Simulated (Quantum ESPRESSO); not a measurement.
A calculation with Quantum ESPRESSO 7.5 of TePd (ASE script, structure from a POSCAR):

The input run.py:

```python
import numpy as np
from ase.calculators.espresso import Espresso, EspressoProfile
from ase.io import read

atoms = read('POSCAR')

input_data = {
    'control': {'calculation': 'scf', 'prefix': 'pwscf', 'outdir': './tmp', 'tprnfor': True, 'tstress': True, 'disk_io': 'nowf'},
    'system': {'ecutwfc': 60.0, 'ecutrho': 440.0, 'nbnd': 19, 'occupations': 'smearing', 'smearing': 'fd', 'degauss': 0.00367493},
    'electrons': {'conv_thr': 4e-10, 'electron_maxstep': 120, 'mixing_beta': 0.5},
}
pseudopotentials = {'Pd': 'Pd_ONCV_PBE-1.0.oncvpsp.upf', 'Te': 'Te_pbe_v1.uspp.F.UPF'}
profile = EspressoProfile(command='pw.x', pseudo_dir='pseudo')
dft = Espresso(profile=profile, input_data=input_data, pseudopotentials=pseudopotentials, kpts=(8, 8, 7), koffset=(0, 0, 0))
atoms.calc = dft

print(f'energy {atoms.get_potential_energy():.8f} eV')
print('forces (eV/A)')
print(np.round(atoms.get_forces(), 6))
print('stress (eV/A^3, Voigt)')
print(np.round(atoms.get_stress(), 8))
print(f'Fermi level {dft.get_fermi_level():.4f} eV')
```

POSCAR

```
TePd
1.0
    4.0347723400      0.0000000000      0.0000000000
   -2.0173861700      3.4942153400      0.0000000000
    0.0000000000      0.0000000000      3.9377379000
Pd Te
1 1
Direct
    0.0000000000      0.0000000000      0.0000000000
    0.6666666667      0.3333333333      0.5000000000
```

Potentials or basis: SSSP 1.3 efficiency PBE.

The run is started by

```console
$ OMP_NUM_THREADS=1 python run.py
```

Measurements of this composition are mostly on another form, of space group No. 194.

Write the same calculation in another form: native input, structure typed inline.

As run:

Contents of pw.in:

```
&CONTROL
  calculation = 'scf'
  prefix = 'pwscf'
  outdir = './tmp'
  pseudo_dir = './pseudo'
  tprnfor = .true.
  tstress = .true.
  disk_io = 'low'
/
&SYSTEM
  ibrav = 0
  celldm(1) = 8
  nat = 2
  ntyp = 2
  ecutwfc = 60
  ecutrho = 440
  nbnd = 19
  occupations = 'smearing'
  smearing = 'fd'
  degauss = 0.00367493
/
&ELECTRONS
  conv_thr = 4d-10
  electron_maxstep = 120
  mixing_beta = 0.5
/
ATOMIC_SPECIES
Pd   106.4200 Pd_ONCV_PBE-1.0.oncvpsp.upf
Te   127.6000 Te_pbe_v1.uspp.F.UPF
CELL_PARAMETERS alat
  0.9530768372269   0.0000000000000   0.0000000000000
 -0.4765384186135   0.8253887516333   0.0000000000000
  0.0000000000000   0.0000000000000   0.9301557726949
ATOMIC_POSITIONS crystal
Pd     0.0000000000    0.0000000000    0.0000000000
Te     0.6666666667    0.3333333333    0.5000000000
K_POINTS automatic
8 8 7 0 0 0
```

File pp_density.in:

```
&INPUTPP
  prefix = 'pwscf'
  outdir = './tmp'
  filplot = 'density.dat'
  plot_num = 0
/
&PLOT
  nfile = 1
  filepp(1) = 'density.dat'
  iflag = 3
  output_format = 6
  fileout = 'density.cube'
/
```

File pp_potential.in:

```
&INPUTPP
  prefix = 'pwscf'
  outdir = './tmp'
  filplot = 'potential.dat'
  plot_num = 11
/
&PLOT
  nfile = 1
  filepp(1) = 'potential.dat'
  iflag = 3
  output_format = 6
  fileout = 'potential.cube'
/
```

Potentials or basis: SSSP 1.3 efficiency PBE.

Launch:

```bash
$ OMP_NUM_THREADS=1 pw.x -in pw.in > pw.out
$ OMP_NUM_THREADS=1 pp.x -in pp_density.in > pp_density.out
$ OMP_NUM_THREADS=1 pp.x -in pp_potential.in > pp_potential.out
```

Both were run:

|  | ASE script, structure from a POSCAR | native input, structure typed inline |
| --- | --- | --- |
| Pressure | -11.0 GPa | -11.0 GPa |
| Band gap on the k mesh | none (metal or under the smearing width) | none (metal or under the smearing width) |

Keys that steer only the numerical path or the files written may differ.

Time and hardware: of two timed runs behind this (PBE single point; inputs of 2 atoms), the shorter needed 41 s of wall time and the longer 42 s, on one thread of Arm Neoverse V1. The hosts were shared with other jobs.
